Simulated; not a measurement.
## SiCl2 (P-1) at 2 levels of theory

One geometry, relaxed with PBE; plane waves with PAW potentials, scalar-relativistic. No spin polarisation. Gaps are the least over mesh and band path; pressure is positive in compression, and isn't given for hybrids.

```cif
data_structure
_symmetry_space_group_name_H-M 'P 1'
_symmetry_Int_Tables_number 1
_cell_length_a 5.8492
_cell_length_b 6.2576
_cell_length_c 8.1612
_cell_angle_alpha 103.086
_cell_angle_beta 99.417
_cell_angle_gamma 111.409
_cell_volume 260.70
loop_
_atom_site_label
_atom_site_type_symbol
_atom_site_fract_x
_atom_site_fract_y
_atom_site_fract_z
_atom_site_occupancy
Si1 Si 0.94594 0.04238 0.70499 1
Si2 Si 0.05406 0.95762 0.29501 1
Cl1 Cl 0.29113 0.21292 0.58585 1
Cl2 Cl 0.93201 0.20466 0.21225 1
Cl3 Cl 0.70887 0.78708 0.41415 1
Cl4 Cl 0.06799 0.79534 0.78775 1
```

```
level  cutoff (eV)  k mesh  gap (eV)  pressure (GPa)
  PBE          420   6×4×4      2.99             0.0
```

What comes out on the same cell with HSE06?

```tsv
level	cutoff (eV)	k mesh	gap (eV)	pressure (GPa)
HSE06	420	4×4×4	4.00	-
```

The cell holds layers, chains or molecules and no dispersion correction was added, so their binding is poorly described.

The cell was found from a structure generator's guess, not taken from experiment.

Wall times with 6 atoms in the input, where recorded: PBE cell relaxation, 55 s; PBE single point, 64 s; HSE06 single point, 14 min. They ran on one thread of AMD EPYC 9R45 (Zen 5). This isn't a like-for-like benchmark. The hosts were shared with other jobs. The program was a development build.
